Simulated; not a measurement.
All numbers below come from DFT PBE, scalar-relativistic, plane waves, PAW. All cells share a 420 eV cutoff and Γ-centred k meshes spaced at most about 0.3 Å⁻¹ (about 0.25 or finer for metals, 2π included). No spin polarisation in the final relaxations.

Temperature and zero-point effects are left out.

Two relaxed structures of Zr2F3:

1.

```
Zr F
1.0
     5.21387    0.00000    0.00000
    -2.60694    4.51535    0.00000
     0.00000    0.00000    4.18256
Zr F
2 3
Direct
  0.33333 0.66667 0.00000
  0.66667 0.33333 0.00000
  0.33333 0.66667 0.50000
  0.66667 0.33333 0.50000
  0.00000 0.00000 0.00000
```

2.

```
Zr F
1.0
     2.92762    1.69026    2.34662
    -2.92762    1.69026    2.34662
     0.00000   -3.38053    2.34662
Zr F
2 3
Direct
  0.26918 0.26918 0.26918
  0.73082 0.73082 0.73082
  0.00000 0.24975 0.75025
  0.75025 0.00000 0.24975
  0.24975 0.75025 0.00000
```

Question: Which is lower in energy, and by how much?

Answer: Cell 2 is lower, by 262 meV/atom. Cell 1 has space group P6/mmm (No. 191), 19.7 Å³/atom and no gap on its mesh; cell 2 has space group R32 (No. 155), 13.9 Å³/atom and no gap. Counting F atoms around Zr (those within 1.25 times the shortest such distance or 1.15 times the sum of covalent radii, 1.27 where that leaves under three), cell 1 has Zr 2 and cell 2 has Zr 6. The denser one is the lower, and pressure would at first widen the difference. Both come from invented guesses. A third cell relaxed alike, in P-3m1, lies 168 meV/atom below the lower of the two.

In P6/mmm, R32 an odd number of electrons in the primitive cell allows no gap without spin; a larger cell or a magnetic state could open one. A magnetic state wasn't ruled out in cells without spin, among them P6/mmm. Cells relaxed within their symmetry can be saddle points.

Run times: 3 of the runs behind this (PBE cell relaxation; inputs of 5 atoms) took 3.3 to 5.3 min of wall time each, on one thread of Intel Xeon at 2.5 GHz (Skylake/Cascade Lake). Launch command: `dft run input.yaml --threads 1 --pin off --max-ram 2560MiB --backend cpu --events-out ev --progress --plain --runs-dir out`. The hosts were shared, so the times are rough. The program was a development build.
